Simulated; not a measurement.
# NaZrS2 (element-swapped structure): how the settings move a single-point run

Question: which choices in the input matter for NaZrS2 (element-swapped structure)?

Computed with an electronic-structure code (reference: DFT PBEsol, plane waves, PAW, scalar-relativistic, no spin polarisation, unless a step's input says otherwise).

## 1. The system as given

The structure is trigonal, space group R-3m (No. 166). The conventional cell has a = 3.871 Å, b = 3.871 Å, c = 19.223 Å, α = 90.00°, β = 90.00°, γ = 120.00°. Zr (site symmetry -3m) has 6 S at 2.65 Å as nearest neighbours. S (site symmetry 3m) is surrounded by 3 Zr at 2.65 Å and 3 Na at 2.85 Å. Na (site symmetry -3m) has 6 S at 2.85 Å as nearest neighbours.

Structure file:

```
Zr S Na
1.0
     3.87092    0.00000    0.00000
    -1.93546    3.35232    0.00000
     0.00000   -2.23488    6.40756
Zr S Na
1 2 1
Direct
  0.00000 0.00000 0.00000
  0.25900 0.51800 0.77700
  0.74100 0.48200 0.22300
  0.50000 0.00000 0.50000
```

## 2. Baseline

Contents of input.yaml:

```yaml
crystal:
  lattice:
    - [3.870922, 0.0, 0.0]
    - [-1.935461, 3.352321, 0.0]
    - [0.0, -2.234877, 6.407556]
  atoms:
    - { symbol: Zr, position: [0.0, 0.0, 0.0] }
    - { symbol: S, position: [0.259, 0.518, 0.777] }
    - { symbol: S, position: [0.741, 0.482, 0.223] }
    - { symbol: Na, position: [0.5, 0.0, 0.5] }
  symmetry: { tolerance: 0.0003 }
kpoints:
  mp_grid: { grid: [6, 6, 6], shift: [0, 0, 0] }
magnetization:
  spin_polarized: false
scf:
  occupations: { method: methfessel_paxton, width: 0.1569 }
hamiltonian:
  pseudopotentials: { kind: paw }
  xc: pbesol
basis:
  ecutwfc: 420
output:
  forces: true
  stress: true
  eigenvalues: true
  write_density: true
  write_potential: true
  elf: true
  volumetric_format: npy
```

The run is started by

```bash
> dft run input.yaml --threads 1 --pin off --max-ram 2560MiB --backend cpu --events-out ev --progress --plain --runs-dir out
```

## 3. Changed: occupations.method cold, occupations.width 0.15, xc pbe

Changes to input.yaml since step 2:

```diff
@@ -16,6 +16,6 @@
 scf:
-  occupations: { method: methfessel_paxton, width: 0.1569 }
+  occupations: { method: cold, width: 0.15 }
 hamiltonian:
   pseudopotentials: { kind: paw }
-  xc: pbesol
+  xc: pbe
 basis:
@@ -26,5 +26 @@
   eigenvalues: true
-  write_density: true
-  write_potential: true
-  elf: true
-  volumetric_format: npy
```

## 4. Variant: occupations.method cold, occupations.width 0.1, xc rpbe

Changes to input.yaml since step 2:

```diff
@@ -16,6 +16,6 @@
 scf:
-  occupations: { method: methfessel_paxton, width: 0.1569 }
+  occupations: { method: cold, width: 0.1 }
 hamiltonian:
   pseudopotentials: { kind: paw }
-  xc: pbesol
+  xc: rpbe
 basis:
```

## 5. Changing settings: xc revpbe, hubbard.sites [{species: Zr, l: d, u_eff: 5.0}], hubbard.double_counting fll

Changes to input.yaml since step 2:

```diff
@@ -19,3 +19,4 @@
   pseudopotentials: { kind: paw }
-  xc: pbesol
+  xc: revpbe
+  hubbard: { sites: [{ species: Zr, l: d, u_eff: 5.0 }], double_counting: fll }
 basis:
@@ -26,5 +27 @@
   eigenvalues: true
-  write_density: true
-  write_potential: true
-  elf: true
-  volumetric_format: npy
```

## 6. A further run, with the input changed

Changes to input.yaml since step 2:

```diff
@@ -17,2 +17,3 @@
   occupations: { method: methfessel_paxton, width: 0.1569 }
+  max_iter: 100
 hamiltonian:
@@ -20,2 +21,3 @@
   xc: pbesol
+  hubbard: { sites: [{ species: Zr, l: f, u_eff: 4.0 }] }
 basis:
@@ -26,5 +28 @@
   eigenvalues: true
-  write_density: true
-  write_potential: true
-  elf: true
-  volumetric_format: npy
```

(Steps that only read results are left out.)

Before running it: what results should come out? Wanted: for each run, ending; energy change; pressure; gap; force.

**Answer**, as computed:

| run | ending | energy change | pressure (GPa) | gap (eV) | force (eV/Å) | cycles | time |
| --- | --- | --- | --- | --- | --- | --- | --- |
| reference | converged | - | -5.2 | 0.00 | 0.08 | 8 | 7.1 s |
| 1: occupations.method cold, occupations.width 0.15, xc pbe | converged | not comparable | -2.4 | 0.00 | 0.11 | 7 | 5.2 s |
| 2: occupations.method cold, occupations.width 0.1, xc rpbe | converged | not comparable | -0.3 | 0.00 | 0.16 | 7 | 5.9 s |
| 3: xc revpbe, hubbard.sites [{species: Zr, l: d, u_eff: 5.0}], hubbard.double_counting fll | converged | not comparable | 2.3 | 0.00 | 0.25 | 11 | 6.7 s |
| 4: hubbard.sites [{species: Zr, l: f, u_eff: 4.0}] | refused | - | - | - | - | - | 0.27 s |

Times don't compare one to one where runs were asked for different outputs or read a saved state (see the inputs); cycles may leave out searches for a lower state.

Residual by cycle in the longest SCF loop of each run; runs are numbered as in the table. The quantity is the density residual dr2, in eV.

| cycle | reference | run 1 | run 2 | run 3 |
| --- | --- | --- | --- | --- |
| 1 | 0.0249 | 0.0209 | 0.0209 | 0.963 |
| 2 | 0.0104 | 0.00675 | 0.00478 | 0.261 |
| 3 | 0.00115 | 0.00104 | 4.1e-4 | 0.0271 |
| 4 | 1.9e-4 | 8.5e-5 | 3.4e-5 | 0.00582 |
| 5 | 1.7e-5 | 4.3e-6 | 6.0e-6 | 0.00342 |
| 6 | 1.5e-6 | 6.0e-7 | 3.9e-7 | 8.9e-4 |
| 7 | 1.7e-7 | 9.7e-8 | 2.0e-8 | 2.4e-4 |
| 8 | 4.8e-9 | - | - | 1.3e-5 |
| 9 | - | - | - | 2.8e-6 |
| 10 | - | - | - | 2.3e-7 |
| 11 | - | - | - | 4.0e-8 |

What this shows: A changed U is a change of model: its shifts are not errors of convergence. 1 of the 4 altered inputs did not end normally.

The reference has limits of its own: it is run without spin, though an odd electron count or open d shells could carry moments; its mesh is coarse for a cell with so small a gap or none; the structure is made up and not relaxed.

Timing: 4 of the runs behind this (inputs of 4 atoms) took 5.2 to 7.1 s of wall time each, on one thread of Arm Neoverse V1. The hosts were shared with other jobs. The program was a development build.
